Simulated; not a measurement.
Rb2Te built on the antifluorite prototype, relaxed with r2SCAN in a PAW code. It is cubic, Fm-3m (No. 225); conventional cell a = 8.552 Å, 52.13 Å³ an atom. Te is surrounded by 8 Rb at 3.70 Å; Rb is surrounded by 4 Te at 3.70 Å.

The axes x, y and z are those of this cell:
```
Te Rb
1.0
     0.00000    4.27617    4.27617
     4.27617    0.00000    4.27617
     4.27617    4.27617    0.00000
Te Rb
1 2
Direct
  0.00000 0.00000 0.00000
  0.25000 0.25000 0.25000
  0.75000 0.75000 0.75000
```

Unstrained: PBE gives an indirect gap of 1.915 eV, from X to Γ; the least direct gap is 2.116 eV at Γ. The r2SCAN gap is indirect, 2.292 eV (X to Γ), below the direct gap of 2.489 eV at Γ. HSE06 gives an indirect gap of 2.661 eV, from X to Γ; the least direct gap is 2.856 eV at Γ. Meshes: PBE 6×6×6, r2SCAN 6×6×6, HSE06 4×4×4. Strains are changes of length per length. After each strain the atoms were relaxed again with r2SCAN within the symmetry that the strain leaves, so tilts or polar shifts that break it weren't tested; points keep the names that they have in the unstrained zone. No spin polarisation and no zero-point or thermal motion.

Task: Apply isotropic -4.71 % on every length. How far does the gap move, against the unstrained cell?

Result: PBE: the gap goes from 1.915 to 2.159 eV (+0.244 eV). r2SCAN: the gap goes from 2.292 to 2.530 eV (+0.238 eV). HSE06: the gap goes from 2.661 to 2.940 eV (+0.279 eV). The r2SCAN energy rises by 48.2 meV an atom.

Task: One strain changed the r2SCAN stress by xx -0.49, yy -0.49, zz -0.49, xy -0.15, xz -0.15, yz -0.15 GPa (compression positive) and the gap by -0.098 eV (PBE), -0.097 eV (r2SCAN), -0.109 eV (HSE06). Which kind of strain was it, and roughly how large?

Result: Uniaxial +4.41 % along [111], other directions held. The pattern of the stress gives the kind; the size needs the stiffness, so it is an estimate.

Task: Estimate what biaxial -2.57 % in x and y, z held does to the gap.

Result: PBE: the gap goes from 1.915 to 1.983 eV (+0.068 eV). r2SCAN: the gap goes from 2.292 to 2.359 eV (+0.067 eV). HSE06: the gap goes from 2.661 to 2.740 eV (+0.079 eV). The r2SCAN energy rises by 6.6 meV an atom.

Spin-orbit coupling is left out, which matters wherever the heavy atoms make up the band edges.

The meshes of the hybrids are coarse, so their gaps aren't converged to the digits shown.

Wall times with 3 atoms in the input: PBE single point (4 runs), 1.1 to 2.2 s each; r2SCAN single point (4 runs), 2.6 to 5.2 s each; HSE06 single point (4 runs), 33 to 72 s each. They ran on 2 to 4 threads (processor not recorded). Launch command of the longest: `dft run input.yaml --threads 2 --pin off --max-ram 2211MiB --backend cpu --events-out ev --progress --plain --runs-dir out`. Each time covers all that its run computed. The program was a development build.
